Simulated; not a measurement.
Pressure against volume in Zn7O

It was reached by relaxing an invented guess, and it needn't be the stable form of this composition.

Computed with DFT PBE, scalar-relativistic, plane waves, PAW. Settings of the last relaxation (8-atom cell): 420 eV, 12×12×2 k points, Gaussian smearing of 0.10 eV, no spin polarisation.

```yaml
crystal:
  lattice:
    - [2.99284, 0.00000, 0.00000]
    - [-1.49642, 2.59188, 0.00000]
    - [0.00000, 0.00000, 15.31837]
  atoms:
    - { symbol: Zn, position: [0.33333, 0.66667, 0.73381] }
    - { symbol: Zn, position: [0.66667, 0.33333, 0.86704] }
    - { symbol: Zn, position: [0.33333, 0.66667, 0.46374] }
    - { symbol: Zn, position: [0.00000, 0.00000, 0.59820] }
    - { symbol: Zn, position: [0.00000, 0.00000, 0.99604] }
    - { symbol: Zn, position: [0.33333, 0.66667, 0.18627] }
    - { symbol: Zn, position: [0.00000, 0.00000, 0.32730] }
    - { symbol: O, position: [0.00000, 0.00000, 0.12160] }
```

The cell was set to several volumes, with shape and atoms relaxed at each where symmetry leaves them free. Pressure is positive in compression, and energies count from the lowest row. No row has a gap on its mesh.

| row | V (Å³/atom) | P (GPa) | ΔE (meV/atom) |
| --- | --- | --- | --- |
| 1 | 13.071 | 10.93 | 51.6 |
| 2 | 13.516 | ? | ? |
| 3 | 13.962 | 4.25 | 10.7 |
| 4 | 14.408 | 1.87 | 2.6 |
| 5 | 14.853 | 0.01 | 0.0 |
| 6 | 15.299 | -1.67 | 2.2 |
| 7 | 15.744 | -3.11 | 8.8 |
| 8 | 16.339 | -4.66 | 23.3 |

Problem. Find B = −V·ΔP/ΔV from rows 4 and 6 and from rows 1 and 3, and from the two its slope B′ and its value B0 at zero pressure.

Solution. Rows 4 and 6 give −(14.408 + 15.299)/2 × (-1.67 − (1.87))/(15.299 − 14.408) = 59.0 GPa at a mean pressure of 0.10 GPa. Rows 1 and 3 give −(13.071 + 13.962)/2 × (4.25 − (10.93))/(13.962 − 13.071) = 101.3 GPa at a mean pressure of 7.59 GPa. So B′ = (101.3 − 59.0)/(7.59 − (0.10)) = 5.65 and B0 = 59.0 − 5.65 × (0.10) = 58.4 GPa. A third-order Birch–Murnaghan fit to all the energies gives B0 = 60.4 GPa and B′ = 5.3.

Problem. Estimate the pressure and energy of row 2.

Solution. From row 5, V0 = 14.853 × (1 + (0.01)/58.4) = 14.856 Å³/atom. Murnaghan's form P = (B0/B′)·[(V0/V)^B′ − 1] gives (58.4/5.65) × [(14.856/13.516)^5.65 − 1] = 7.30 GPa; the computed pressure is 7.27 GPa, so the estimate is off by +0.03 GPa. The work of compression from row 3, with the mean of the two pressures, gives ΔE = 10.7 + (7.30 + 4.25)/2 × (13.962 − 13.516)/160.2 × 1000 = 26.8 meV/atom (1 eV/Å³ = 160.2 GPa); the computed value is 26.5 meV/atom.

All volumes keep the k mesh of the relaxed cell. Symmetry constrained the relaxation, so the result can be a saddle point.

Wall-clock times with 8 atoms in the input, where recorded: PBE fixed-volume relaxation (7 runs), 3.4 to 5.1 min each; PBE cell relaxation (2 runs), 82 s to 8.2 min each. They ran on one thread of AMD EPYC (Zen 3). Launch command: `dft run input.yaml --threads 1 --pin off --max-ram 2560MiB --backend cpu --events-out ev --progress --plain --runs-dir out`. Each time covers all that its run computed. The hosts were shared, and the program was a development build.
